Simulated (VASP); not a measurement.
# HfSiO₄: A learned difference between two levels of theory

HfSiO₄, I4_1/amd (no. 141), 24 atoms in the cell. PBE, delta-learned machine-learned force field; PAW potentials Hf, Si, O (PBE set).

Atoms in the training cell: 24; Temperature the field is meant for (K): 300; Target level: denser mesh [4, 4, 4], higher cutoff, PREC=Accurate; Structures for the difference: 8.

## Input

INCAR.step1:
```
PREC = Normal
ENCUT = 520
EDIFF = 1E-6
ISMEAR = 0
SIGMA = 0.05
ALGO = Normal
LREAL = Auto
LASPH = True
NELM = 80
NELMIN = 4
LWAVE = False
LCHARG = False
GGA = PE
KPAR = 4
IBRION = 11
ISIF = 2
NSW = 8
ISYM = 0
```

INCAR.step2, as INCAR.step1 but for:
```
- PREC = Normal
- ENCUT = 520
- LREAL = Auto
+ PREC = Accurate
+ ENCUT = 650
+ LREAL = False
```

INCAR.step3:
```
ML_LMLFF = True
ML_MODE = select
ML_ICRITERIA = 0
ML_CTIFOR = 0.002
LWAVE = False
LCHARG = False
```

INCAR.step4:
```
ML_LMLFF = True
ML_MODE = refit
LWAVE = False
LCHARG = False
```

INCAR.step7:
```
PREC = Normal
ENCUT = 520
EDIFF = 1E-6
ISMEAR = 0
SIGMA = 0.05
ALGO = Normal
LREAL = Auto
LASPH = True
NELM = 80
NELMIN = 4
LWAVE = False
LCHARG = False
GGA = PE
KPAR = 4
IBRION = 11
ISIF = 2
NSW = 8
ISYM = 0
ML_LMLFF = True
ML_MODE = delta
ML_OUTPUT_MODE = 1
```

KPOINTS.step1:
```
k-points
0
Monkhorst-Pack
  2 2 2
```

KPOINTS.step2:
```
k-points
0
Monkhorst-Pack
  4 4 4
```

KPOINTS.step3:
```
k-points
0
Gamma
  1 1 1
```

POSCAR.fr.step1:
```
  0.991823944398    0.986956084415    0.997624612815
  0.502879518051    0.511665035131    0.502675960352
  0.994409429231    0.493369401857    0.255121163946
  0.513551372505    0.002739970352    0.737794875588
  0.994006181448    0.005907518250    0.502744450318
  0.488542174409    0.502933655071    0.988721802820
  0.497678984444    0.999077498042    0.243938193457
  0.001414627725    0.496889655676    0.745151398845
  0.308708973476    0.504335403778    0.174475574780
  0.812819409387    0.993721916527    0.681828178120
  0.489459758125    0.811448603138    0.425780356390
  0.998374582803    0.313474743873    0.931499025569
  0.180878632777    0.994631330444    0.682063648868
  0.676570189003    0.507794924332    0.190410318811
  0.480021005329    0.185151472588    0.422190430251
  0.002868463650    0.686749534183    0.913165983884
  0.308218918306    0.997137099755    0.070368575299
  0.813823202015    0.505206056313    0.559473955023
  0.994980701438    0.192651086554    0.319269450717
  0.502035120462    0.707110068411    0.826385621008
  0.689657972465    0.007986807119    0.070679321579
  0.185782086940    0.513049806348    0.557650897266
  0.502514740602    0.314442868721    0.820206763250
  0.998424619277    0.812827644653    0.321916339675

  0.991808955712    0.986598647475    0.997551156539
  0.502467254776    0.512012855591    0.502930637584
  0.994325438553    0.493672372612    0.253968401757
  0.512608520524    0.002827033611    0.738118779486
  0.997202962962    0.000475786960    0.502057048425
  0.491595155359    0.505815917801    0.990801591120
  0.498302751867    0.000334909758    0.243839610612
  0.000151769820    0.495653012958    0.745508297871
  0.302727646446    0.502894561600    0.179850106559
  0.811870501581    0.995275883448    0.683743559918
  0.490526104127    0.811509857593    0.424597052504
  0.998943660809    0.317263931937    0.932411737888
  0.183280631798    0.998472019007    0.681947011110
  0.676322163774    0.506035081426    0.188364201671
  0.480364393149    0.185333315036    0.425003860139
  0.003891157702    0.687578611215    0.916491813568
  0.305742843519    0.996868127254    0.064974182162
  0.818490391628    0.503832491234    0.562175481160
  0.994071718002    0.198699484449    0.312818601562
  0.501088831602    0.703222663340    0.826408448902
  0.686508749264    0.008208637820    0.073163461011
  0.186008139448    0.512713140771    0.554833671537
  0.503106817826    0.314078865225    0.816047524500
  0.998538467963    0.813446567328    0.320917082013

  0.991908041247    0.986448138572    0.997441161320
  0.501946466999    0.512185271500    0.503357245394
  0.994271360717    0.494013264482    0.252587381087
  0.511381105197    0.002849991967    0.738517638506
  0.001158606125    0.995613247422    0.500602387947
  0.494536141903    0.508378684815    0.994384609675
  0.497697427562    0.001761526857    0.243685108648
  0.999530803189    0.494517574828    0.745867832340
  0.298180857153    0.501662272185    0.183857233875
  0.812122458122    0.997110027454    0.685030856134
  0.491763138273    0.812459224678    0.423668590483
  0.999386644600    0.321001085045    0.932832715069
  0.185088781130    0.002259685568    0.681247902113
  0.675772070337    0.503993479316    0.185373974827
  0.481374906886    0.185660429645    0.428207848856
  0.004665048473    0.687687328602    0.920136588192
  0.304467356151    0.996705012812    0.059985904703
  0.821983620417    0.502463325111    0.565504334193
  0.993544593448    0.201452167590    0.308461353395
  0.500492748439    0.697681986164    0.825510001296
  0.683530645185    0.008167638443    0.074908785157
  0.186207316418    0.511855514652    0.553745316939
  0.503694669066    0.314958140241    0.811447368243
  0.998450062890    0.814765336913    0.319894202636

[... 45 lines left out ...]
  0.677785458715    0.044880466602    0.043129783342
  0.164877450431    0.542124537171    0.534600240555
  0.483158003770    0.356727452345    0.793773678380
  0.970209794217    0.856365620655    0.298811471648

  0.001427823422    0.041084326455    0.982458141477
  0.485595604880    0.551090022866    0.479181100117
  0.985174510229    0.541582424528    0.223673818014
  0.494692561101    0.049884522055    0.719395422387
  0.995507491013    0.041284055623    0.480237601522
  0.483320565745    0.550069056208    0.976691111153
  0.489326843984    0.047769211239    0.230511393832
  0.979507252240    0.543109083930    0.731988440785
  0.301984128346    0.559630088866    0.170307365961
  0.799182321798    0.047806682561    0.642318444428
  0.481633154246    0.862001333151    0.412189603700
  0.993217407048    0.359994718481    0.912174813457
  0.175731924982    0.038443945573    0.666244299324
  0.672759265756    0.530364823551    0.157106850331
  0.477444452262    0.228667928938    0.419534864098
  0.952024605109    0.732336128926    0.913558547022
  0.302173344215    0.021734539401    0.055688238132
  0.797464340522    0.523565881139    0.545806913556
  0.005184808374    0.225831495755    0.295476691973
  0.504016158930    0.732621015260    0.797851030973
  0.677004379307    0.053647435748    0.044745998556
  0.176719366135    0.552740616580    0.566700839666
  0.470413794971    0.355507067580    0.817374870119
  0.988418015611    0.855219143910    0.300580748762

  0.954957496315    0.966325393697    0.983173750297
  0.456690162951    0.473607082285    0.470286323844
  0.963321849686    0.471541369486    0.229700308274
  0.464038302270    0.972855514071    0.722651661686
  0.965115764244    0.966820351529    0.474174443331
  0.460494598512    0.463732863668    0.969503702011
  0.469844339701    0.975805531764    0.221418761945
  0.953001027942    0.472965297476    0.731659511176
  0.275030622430    0.473013776907    0.158091884180
  0.794305764906    0.982579621918    0.679712050117
  0.477814899535    0.792605318181    0.402424366810
  0.960828855733    0.283168399717    0.902365969279
  0.157223136062    0.956757396063    0.647059121714
  0.631387805860    0.468690085598    0.165230169395
  0.467445892357    0.166693908008    0.393477618816
  0.943113633657    0.650776324161    0.925209786886
  0.282888565166    0.956520315052    0.046250793232
  0.775276421383    0.486343146455    0.544102320174
  0.952983706422    0.151378899573    0.303365804003
  0.462819819362    0.647370995053    0.795045621023
  0.632880571592    0.992523324961    0.018990811901
  0.141960599574    0.481112567686    0.542055697034
  0.466626938137    0.281219753083    0.796998194970
  0.948442152650    0.783127168404    0.290274343338
```

POSCAR.fr.step2:
```
  0.991823944398    0.986956084415    0.997624612815
  0.502879518051    0.511665035131    0.502675960352
  0.994409429231    0.493369401857    0.255121163946
  0.513551372505    0.002739970352    0.737794875588
  0.994006181448    0.005907518250    0.502744450318
  0.488542174409    0.502933655071    0.988721802820
  0.497678984444    0.999077498042    0.243938193457
  0.001414627725    0.496889655676    0.745151398845
  0.308708973476    0.504335403778    0.174475574780
  0.812819409387    0.993721916527    0.681828178120
  0.489459758125    0.811448603138    0.425780356390
  0.998374582803    0.313474743873    0.931499025569
  0.180878632777    0.994631330444    0.682063648868
  0.676570189003    0.507794924332    0.190410318811
  0.480021005329    0.185151472588    0.422190430251
  0.002868463650    0.686749534183    0.913165983884
  0.308218918306    0.997137099755    0.070368575299
  0.813823202015    0.505206056313    0.559473955023
  0.994980701438    0.192651086554    0.319269450717
  0.502035120462    0.707110068411    0.826385621008
  0.689657972465    0.007986807119    0.070679321579
  0.185782086940    0.513049806348    0.557650897266
  0.502514740602    0.314442868721    0.820206763250
  0.998424619277    0.812827644653    0.321916339675

  0.991808955712    0.986598647475    0.997551156539
  0.502467254776    0.512012855591    0.502930637584
  0.994325438553    0.493672372612    0.253968401757
  0.512608520524    0.002827033611    0.738118779486
  0.997202962962    0.000475786960    0.502057048425
  0.491595155359    0.505815917801    0.990801591120
  0.498302751867    0.000334909758    0.243839610612
  0.000151769820    0.495653012958    0.745508297871
  0.302727646446    0.502894561600    0.179850106559
  0.811870501581    0.995275883448    0.683743559918
  0.490526104127    0.811509857593    0.424597052504
  0.998943660809    0.317263931937    0.932411737888
  0.183280631798    0.998472019007    0.681947011110
  0.676322163774    0.506035081426    0.188364201671
  0.480364393149    0.185333315036    0.425003860139
  0.003891157702    0.687578611215    0.916491813568
  0.305742843519    0.996868127254    0.064974182162
  0.818490391628    0.503832491234    0.562175481160
  0.994071718002    0.198699484449    0.312818601562
  0.501088831602    0.703222663340    0.826408448902
  0.686508749264    0.008208637820    0.073163461011
  0.186008139448    0.512713140771    0.554833671537
  0.503106817826    0.314078865225    0.816047524500
  0.998538467963    0.813446567328    0.320917082013

  0.991908041247    0.986448138572    0.997441161320
  0.501946466999    0.512185271500    0.503357245394
  0.994271360717    0.494013264482    0.252587381087
  0.511381105197    0.002849991967    0.738517638506
  0.001158606125    0.995613247422    0.500602387947
  0.494536141903    0.508378684815    0.994384609675
  0.497697427562    0.001761526857    0.243685108648
  0.999530803189    0.494517574828    0.745867832340
  0.298180857153    0.501662272185    0.183857233875
  0.812122458122    0.997110027454    0.685030856134
  0.491763138273    0.812459224678    0.423668590483
  0.999386644600    0.321001085045    0.932832715069
  0.185088781130    0.002259685568    0.681247902113
  0.675772070337    0.503993479316    0.185373974827
  0.481374906886    0.185660429645    0.428207848856
  0.004665048473    0.687687328602    0.920136588192
  0.304467356151    0.996705012812    0.059985904703
  0.821983620417    0.502463325111    0.565504334193
  0.993544593448    0.201452167590    0.308461353395
  0.500492748439    0.697681986164    0.825510001296
  0.683530645185    0.008167638443    0.074908785157
  0.186207316418    0.511855514652    0.553745316939
  0.503694669066    0.314958140241    0.811447368243
  0.998450062890    0.814765336913    0.319894202636

[... 45 lines left out ...]
  0.677785458715    0.044880466602    0.043129783342
  0.164877450431    0.542124537171    0.534600240555
  0.483158003770    0.356727452345    0.793773678380
  0.970209794217    0.856365620655    0.298811471648

  0.001427823422    0.041084326455    0.982458141477
  0.485595604880    0.551090022866    0.479181100117
  0.985174510229    0.541582424528    0.223673818014
  0.494692561101    0.049884522055    0.719395422387
  0.995507491013    0.041284055623    0.480237601522
  0.483320565745    0.550069056208    0.976691111153
  0.489326843984    0.047769211239    0.230511393832
  0.979507252240    0.543109083930    0.731988440785
  0.301984128346    0.559630088866    0.170307365961
  0.799182321798    0.047806682561    0.642318444428
  0.481633154246    0.862001333151    0.412189603700
  0.993217407048    0.359994718481    0.912174813457
  0.175731924982    0.038443945573    0.666244299324
  0.672759265756    0.530364823551    0.157106850331
  0.477444452262    0.228667928938    0.419534864098
  0.952024605109    0.732336128926    0.913558547022
  0.302173344215    0.021734539401    0.055688238132
  0.797464340522    0.523565881139    0.545806913556
  0.005184808374    0.225831495755    0.295476691973
  0.504016158930    0.732621015260    0.797851030973
  0.677004379307    0.053647435748    0.044745998556
  0.176719366135    0.552740616580    0.566700839666
  0.470413794971    0.355507067580    0.817374870119
  0.988418015611    0.855219143910    0.300580748762

  0.954957496315    0.966325393697    0.983173750297
  0.456690162951    0.473607082285    0.470286323844
  0.963321849686    0.471541369486    0.229700308274
  0.464038302270    0.972855514071    0.722651661686
  0.965115764244    0.966820351529    0.474174443331
  0.460494598512    0.463732863668    0.969503702011
  0.469844339701    0.975805531764    0.221418761945
  0.953001027942    0.472965297476    0.731659511176
  0.275030622430    0.473013776907    0.158091884180
  0.794305764906    0.982579621918    0.679712050117
  0.477814899535    0.792605318181    0.402424366810
  0.960828855733    0.283168399717    0.902365969279
  0.157223136062    0.956757396063    0.647059121714
  0.631387805860    0.468690085598    0.165230169395
  0.467445892357    0.166693908008    0.393477618816
  0.943113633657    0.650776324161    0.925209786886
  0.282888565166    0.956520315052    0.046250793232
  0.775276421383    0.486343146455    0.544102320174
  0.952983706422    0.151378899573    0.303365804003
  0.462819819362    0.647370995053    0.795045621023
  0.632880571592    0.992523324961    0.018990811901
  0.141960599574    0.481112567686    0.542055697034
  0.466626938137    0.281219753083    0.796998194970
  0.948442152650    0.783127168404    0.290274343338
```

POSCAR.step1:
```
HfSiO4
1.0
    6.572500000000      0.000000000000      0.000000000000
    0.000000000000      6.572500000000      0.000000000000
    0.000000000000      0.000000000000      5.963200000000
Hf Si O
4 4 16
Direct
    0.992043284695      0.987349106020      0.997649724702
    0.503288305956      0.511162302103      0.502243686544
    0.994536798049      0.493090970481      0.256220617780
    0.514298890847      0.002623978870      0.737612002153
    0.991874499430      0.010973012113      0.502337739427
    0.485864479439      0.500443385308      0.987912104002
    0.496415110408      0.997725072140      0.243550129785
    0.003067135002      0.498136121773      0.744615784097
    0.314801273500      0.505677077564      0.168737547364
    0.813817405136      0.992428161165      0.679895216058
    0.488473250108      0.812541533991      0.427471857697
    0.997860717137      0.309856638682      0.929699111296
    0.178225665083      0.991280165023      0.682035650133
    0.675998765504      0.509319773555      0.190445523919
    0.480396732996      0.185292387896      0.420142876993
    0.001761932127      0.685854634285      0.910608098224
    0.310859573516      0.997389634884      0.074811495388
    0.809265824271      0.505946268056      0.557617871070
    0.995465852092      0.184891532620      0.326645905100
    0.503272524352      0.708851898769      0.826070574221
    0.691832189990      0.007926206894      0.067728832451
    0.185109285921      0.512948995101      0.561116709901
    0.502029241798      0.315167057989      0.823861701229
    0.998029661847      0.812867735733      0.322403878007
```

5 further input files aren't shown.

Commands (each step's output is kept before the next begins):
```
cat potpaw_PBE.64/Hf/POTCAR potpaw_PBE.64/Si/POTCAR potpaw_PBE.64/O/POTCAR > POTCAR
# POSCAR.fr: 7 further structures after the one in POSCAR, taken evenly from ML_AB
cp INCAR.step1 INCAR
cp KPOINTS.step1 KPOINTS
cp POSCAR.step1 POSCAR
mpirun -np 4 vasp_std < POSCAR.fr > vasp.out
# POSCAR.fr: 7 further structures after the one in POSCAR, taken evenly from ML_AB
cp INCAR.step2 INCAR
cp KPOINTS.step2 KPOINTS
mpirun -np 4 vasp_std < POSCAR.fr > vasp.out
# ML_AB written from the two interactive runs: energies, forces and stresses of the target level less those of the base level
cp INCAR.step3 INCAR
cp KPOINTS.step3 KPOINTS
cp POSCAR.step3 POSCAR
mpirun -np 4 vasp_gam > vasp.out
cp ML_ABN ML_AB
cp INCAR.step4 INCAR
mpirun -np 4 vasp_gam > vasp.out
# POSCAR.test: 7 further structures after the one in POSCAR, taken evenly from XDATCAR of a force-field run
cp INCAR.step1 INCAR
cp KPOINTS.step1 KPOINTS
cp POSCAR.step5 POSCAR
mpirun -np 4 vasp_std < POSCAR.test > vasp.out
# POSCAR.test: 7 further structures after the one in POSCAR, taken evenly from XDATCAR of a force-field run
cp INCAR.step2 INCAR
cp KPOINTS.step2 KPOINTS
mpirun -np 4 vasp_std < POSCAR.test > vasp.out
cp ML_FFN ML_FF
# POSCAR.test: 7 further structures after the one in POSCAR, taken evenly from XDATCAR of a force-field run
cp INCAR.step7 INCAR
cp KPOINTS.step1 KPOINTS
mpirun -np 4 vasp_std < POSCAR.test > vasp.out
```

## Result

- Force error with the learned difference (meV/Å): 13.4
- Force error of the base level alone (meV/Å): 15.7
- Time for a frame with the difference (s): 11.7
- Time for a frame at the target level (s): 184.3

Errors against the target level:

|  | Energy spread (meV/atom) | Forces (meV/Å) | Stress (kbar) |
|---|---|---|---|
| Base level alone | 0.19 | 15.7 | 2.58 |
| Base level and learned difference | 0.04 | 13.4 | 0.40 |

Steps 1 and 2 compute the same structures at the two levels, 3 and 4 learn the difference, 5 and 6 compute the test frames at both, and step 7 adds the learned difference to the base level.

VASP 6.6.1 took 3110 s on 4 cores (Intel Xeon 6975P-C (Granite Rapids)), a shared host.
